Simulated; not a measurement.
Two states of FeRuSeO

```
CELL_PARAMETERS angstrom
4.03531 0.06889 0.02228
0.06889 3.97872 -0.03278
0.05039 -0.07416 8.87504
ATOMIC_POSITIONS crystal
Fe 0.73923 0.30557 0.54459
Ru 0.24124 0.72163 0.48727
Se 0.24583 0.28022 0.34550
Se 0.78191 0.76614 0.64332
Fe 0.29137 0.74671 0.02209
Ru 0.76750 0.30350 0.00843
O 0.24412 0.27381 0.90458
O 0.74694 0.74382 0.10975
```

The numbers come from plane-wave PAW DFT: PBE, with U_eff = 3.55 eV on Fe d, U_eff = 1.99 eV on Ru d (all-electron-ortho-atomic projectors), 420 eV, 5×5×2 (shifted by 0.5, 0.5, 0.5 steps) k points, cold occupations (width 0.1574 eV). Nothing was relaxed.

State A: Fe1 up, Fe5 down, Ru6 up (collinear spin). State B: Fe1 up, Fe5 up, Ru6 down (collinear spin).

**Question.** Compare the two self-consistent states.

**Answer.** They are level within 1 meV an atom.

| state | free energy (meV/atom) | largest moment in a small sphere (μB) | net moment (μB/cell) | gap on mesh (eV) | pressure (GPa) | largest force (eV/Å) |
| --- | --- | --- | --- | --- | --- | --- |
| A | 1.0 | 3.19 | 0.48 | metal | 5.5 | 5.00 |
| B | 0.0 | 3.19 | 4.44 | metal | 5.5 | 4.99 |

Origin: a cell with a point defect, so it need not be a known compound. Caveats: another magnetic order, which this cell may not hold, can open a gap; the k mesh is coarse if the cell is a metal; atoms or cell far from equilibrium; wide smearing.

Time and hardware: of two timed runs behind this (inputs of 8 atoms), the shorter took 2.4 min of wall time and the longer 4.2 min, on one thread (processor not recorded). The program was a development build.
